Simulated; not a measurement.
The calculation used an electronic-structure code, DFT PBE, scalar-relativistic, plane waves, PAW. Cutoff 420 eV, Γ-centred meshes of about 0.25 Å⁻¹ or finer for metals and 0.3 Å⁻¹ for insulators (2π included), Gaussian smearing. No spin polarisation.

Temperature and zero-point effects are left out.

Two forms of TaIr2PtAu3 were relaxed alike.

A.

```yaml
crystal:
  lattice:
    - [3.60392, 0.00000, 0.00000]
    - [0.00000, 3.60392, 0.00000]
    - [0.00000, 0.00000, 9.58177]
  atoms:
    - { symbol: Ta, position: [0.50000, 0.50000, 0.54143] }
    - { symbol: Ir, position: [0.00000, 0.00000, 0.67075] }
    - { symbol: Ir, position: [0.00000, 0.00000, 0.94443] }
    - { symbol: Pt, position: [0.00000, 0.00000, 0.39677] }
    - { symbol: Au, position: [0.50000, 0.00000, 0.16678] }
    - { symbol: Au, position: [0.00000, 0.50000, 0.16678] }
    - { symbol: Au, position: [0.50000, 0.50000, 0.82937] }
```

B.

```yaml
crystal:
  lattice:
    - [3.91464, 0.00000, 0.00000]
    - [0.00000, 3.91464, 0.00000]
    - [0.00000, 0.00000, 8.19301]
  atoms:
    - { symbol: Ta, position: [0.50000, 0.50000, 0.68960] }
    - { symbol: Ir, position: [0.50000, 0.00000, 0.48969] }
    - { symbol: Ir, position: [0.00000, 0.50000, 0.48969] }
    - { symbol: Pt, position: [0.50000, 0.50000, 0.22914] }
    - { symbol: Au, position: [0.50000, 0.00000, 0.95378] }
    - { symbol: Au, position: [0.00000, 0.50000, 0.95378] }
    - { symbol: Au, position: [0.00000, 0.00000, 0.23309] }
```

Task: Which form is favoured at zero pressure, and by what margin per atom?

Result: B is lower, by 195 meV/atom. A has space group P4mm (No. 99), 17.8 Å³/atom and no gap on its mesh; B has space group P4mm (No. 99), 17.9 Å³/atom and no gap. Counting all near atoms (those within 1.25 times the shortest distance at each site; a plus sign parts nearer from farther groups; a slash parts the counts of unlike sites), A has Ta 9, Ir 9/10, Pt 9, Au 8/9 and B has Ta 4+4, Ir 10, Pt 12, Au 10/12. Even the lower one lies +0.06 eV/atom against the reference forms of the elements (uncorrected), so neither is stable at this level. In A, Ta is surrounded by 1 Au at 2.76 Å, 4 Ir at 2.83 Å, 4 Pt at 2.90 Å and 4 Ta at 3.60 Å; Ir on its first site is surrounded by 1 Ir at 2.62 Å, 1 Pt at 2.63 Å, 4 Ta at 2.83 Å and 4 Au at 2.97 Å; around Pt lie 1 Ir at 2.63 Å, 4 Au at 2.85 Å and 4 Ta at 2.90 Å; around Au on a site of symmetry 2mm lie 4 Au at 2.55 Å, 2 Ir at 2.79 Å and 2 Pt at 2.85 Å; 2 more sites not described. In B, around Ta lie 4 Ir at 2.55 Å and 4 Au at 2.92 Å; Ir has 2 Ta at 2.55 Å, 4 Ir at 2.77 Å, 2 Au at 2.87 Å and 2 Pt at 2.90 Å; Pt is surrounded by 4 Au at 2.77 Å, 4 Ir at 2.90 Å and 4 Au at 2.99 Å; Au on a site of symmetry 2mm is surrounded by 4 Au at 2.77 Å, 2 Ta at 2.92 Å, 2 Pt at 2.99 Å and 2 Au at 3.01 Å; 1 more site not described. Both come from trial cells of a structure search, whose lowest cell (P4mm, 17.9 Å³/atom) lies 28 meV/atom below the lower of the two.

These runs have no spin–orbit coupling, which can matter for Au, Ir, Pt and Ta. Trial moments fell under 0.15 μB along the way in P4mm; another start might hold them. Cells relaxed within their symmetry can be saddle points. Some candidate types were left out of the draw beforehand, so a known form may be missing.

Wall times with 7 atoms in the input, where recorded: PBE single point (2 runs), 43 to 82 s each; PBE cell relaxation (3 runs), 3.3 to 5.9 min each. They ran on one thread of Arm Neoverse V1. Launch command: `dft run input.yaml --threads 1 --pin off --max-ram 2560MiB --backend cpu --events-out ev --progress --plain --runs-dir out`. The times give a sense of scale, and aren't a controlled comparison. The hosts were shared with other jobs. The program was a development build.
